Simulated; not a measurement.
Input

```yaml
crystal:
  lattice:
    - [-4.1388930417, 4.1284814527, 2.2386376212]
    - [4.1284814527, -4.1388930417, 2.2386376212]
    - [4.1628863894, 4.1628863894, -2.2577064656]
  atoms:
    - { symbol: K, position: [0.9997765354, 0.0002234646, 1.0] }
    - { symbol: K, position: [0.7502234646, 0.2497765354, 0.5] }
hamiltonian:
  xc: pbe
  pseudopotentials:
    kind: paw
    paw:
      K: "pseudopotentials/K.paw"
basis:
  ecutwfc: 420
  fft_grid_basis: typed
kpoints:
  mp_grid: { grid: [9, 9, 6], shift: [0, 0, 0] }
magnetization:
  spin_polarized: false
scf:
  occupations: { method: fermi_dirac, width: 0.1 }
  lower_state_search: "off"
output:
  stress: true
```

Output

```
Engine: dft, x86_64-unknown-linux-gnu
Pseudopotentials: kind: paw
Pseudopotential: K, paw, valence charge 9, recommended cutoff 420 eV (normal) 
Functional definition: PBE
  parameter kappa = 0.804
  parameter beta = 0.06672455060314922
  exchange = pbe_x(kappa = kappa, mu = beta*pi^2/3)
  correlation = pbe_c(beta = beta)
Crystal: 2 atoms, lattice volume = 153.896 Å³
Basis set: ecut = 420 eV, 3015 PW (Γ)
Bands: 13, of which v1, the nominal top of the filled ones, is band 9 counted from 1 (8 counted from 0)
Symmetry: 4 space group operations
Space group: C2/c (ITA 15), of the structure as read, at distance tolerance 5.4e-5 Å
k-points: 140 of 486
Non-local potential: K, projectors of the file, l = 0: 3, l = 1: 2, l = 2: 2
PAW form: soft (Blöchl's): semilocal exchange-correlation on the pseudo side does not see the compensation charge
PAW one-centre angular grid: K, 110 points (default); XC on 64 Gauss nodes
Initial density: superposition of atomic densities (neutral atoms: chi_scale 0, normalization atom), corrected by the library's trained network
Initial wavefunctions: pseudopotential atomic-orbital guess
Functional: x = pbe(κ = 0.804, μ = 0.2195149727645171), c = pbe(β = 0.06672455060314922)
SCF iter   1: F=—  HF=-3075.465668 eV  |F-HF|=—  |Δ(HF+E_count)|=         —  Δρ=4.58e-4  dr2=5.06e-4  ethr=1.77e-3  ⟨swp⟩=6.1  Hψ=11752  notcnv=0
SCF iter   2: F=—  HF=-3075.465055 eV  |F-HF|=—  |Δ(HF+E_count)|=   6.12e-4  Δρ=3.27e-4  dr2=3.43e-4  ethr=2.81e-6  ⟨swp⟩=2.1  Hψ=3994  notcnv=0
SCF iter   3: F=—  HF=-3075.465369 eV  |F-HF|=—  |Δ(HF+E_count)|=   3.14e-4  Δρ=2.20e-4  dr2=9.91e-5  ethr=1.91e-6  ⟨swp⟩=2.1  Hψ=2881  notcnv=0
SCF iter   4: F=—  HF=-3075.465380 eV  |F-HF|=—  |Δ(HF+E_count)|=   1.09e-5  Δρ=1.61e-4  dr2=4.47e-5  ethr=5.50e-7  ⟨swp⟩=1.9  Hψ=1982  notcnv=0
SCF iter   5: F=—  HF=-3075.465382 eV  |F-HF|=—  |Δ(HF+E_count)|=   1.94e-6  Δρ=8.48e-5  dr2=7.09e-6  ethr=2.49e-7  ⟨swp⟩=2.0  Hψ=3104  notcnv=0
SCF iter   6: F=—  HF=-3075.465380 eV  |F-HF|=—  |Δ(HF+E_count)|=   2.00e-6  Δρ=1.34e-5  dr2=2.18e-7  ethr=3.94e-8  ⟨swp⟩=2.2  Hψ=2898  notcnv=0
SCF iter   7: F=-3075.465380 eV  HF=-3075.465380 eV  |F-HF|=2.91e-10  |Δ(HF+E_count)|=   3.49e-8  Δρ=2.18e-6  dr2=1.00e-8  ethr=5.56e-10  ⟨swp⟩=4.0  Hψ=5997  notcnv=0
SCF 1 converged in 7 iterations: F = -3075.465380 eV  dr2 = 1.00e-8
SCF converged after 7 iterations
Free energy (F): -3075.465380 eV
Harris-Foulkes:  -3075.465380 eV  (|F-HF|=2.91e-10)
Internal energy: -3075.411794 eV  (E = F + TS)
E sigma→0 (E₀):  -3075.438587 eV
Entropy (-TS):   -0.053586 eV (-26.793 meV/atom)
Fermi energy:    1.594392 eV
--- Per-component energies (eV) ---
  E_band       = -290.678820
  E_kinetic    = 504.278557
  E_local      = -1544.239190  (includes V_loc(G=0)·N_el)
  E_nonlocal   = 25.889444
  E_hartree    = 553.570877
  E_xc         = -267.425319
  E_vxc        = -325.959499  (∫ρ·V_xc dr)
  E_paw        = -1563.695393  (= ΣΔE_a)
  E_vpaw       = -57.793278  (= ΣTr[D̂ρ^β])
  E_aug_tail   = -0.000007  (compensation charges beyond the density's cutoff)
  E_ewald      = -783.790763
  E_smearing   = -0.053586  (= −TS)
  E_closure    = -0.000000  (closes the sum)
  Σ components = -3075.465380   (vs F -3075.465380, Δ=0.00e0)
--- Stress (GPa, compression-positive) ---
       -0.005502       0.010085      -0.012043
        0.010085      -0.005502      -0.012043
       -0.012043      -0.012043      -0.002901
  P = ⅓ Tr σ = -0.0046 GPa (-0.046 kbar)
```

Command:

```sh
dft run input.yaml --threads 1 --pin off --max-ram 3584MiB --backend cpu --events-out ev --progress --plain --runs-dir out
```

On 1 thread of Intel(R) Xeon(R) Platinum 8259CL CPU @ 2.50GHz (Skylake/Cascade Lake) (shared host) this took about 22 s of wall time and 21 s of CPU time.
